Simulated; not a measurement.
Stability checks on a candidate for CoSi₈Ni₃

The cell was found from a structure generator's guess, not taken from experiment.

Computed with an electronic-structure code, DFT PBE, scalar-relativistic, plane waves, PAW. The final run on the 12-atom cell used 420 eV, a Γ-centred 10×10×4 mesh, 0.10 eV smearing and no spin polarisation.

```
Co Si Ni
1.0
     3.83678    0.00000    0.00000
     0.00000    3.83678    0.00000
     0.00000    0.00000   10.75346
Co Si Ni
1 8 3
Cartesian
  1.9184 1.9184 5.3767
  1.9184 0.0000 9.4006
  0.0000 1.9184 1.3528
  1.9184 0.0000 4.0641
  0.0000 1.9184 6.6893
  1.9184 0.0000 1.3528
  0.0000 1.9184 4.0641
  1.9184 0.0000 6.6893
  0.0000 1.9184 9.4006
  0.0000 0.0000 8.0818
  1.9184 1.9184 0.0000
  0.0000 0.0000 2.6716
```

Formation energies are uncorrected and refer to the elements' standard structures at the same level.

**Question.** These tests were run: energy against the elements; phonons on a 2×2×1 q mesh. What do they show?

**Answer.**

```csv
test,result
energy against the elements,−0.41 eV/atom
phonons on a 2×2×1 q mesh,no imaginary mode on the mesh
```

It fails none of these tests. Other phases of the system weren't compared here, so this isn't yet thermodynamic stability.

Trial moments died out on the coarse mesh, so the last step has no spin; another magnetic start might hold. The run for the phonons used a 10×10×4 k mesh and Fermi–Dirac smearing of 0.15 eV.

Wall-clock times, where recorded: PBE single point (2 runs, 12 atoms), 2.5 to 9.1 s each; PBE cell relaxation (12 atoms), 28 s; PBE phonon run, 27 min. They ran on 4 threads of Arm Neoverse V2. The times give a sense of scale, and aren't a controlled comparison. The hosts were shared, so the times are rough. The program was a development build.
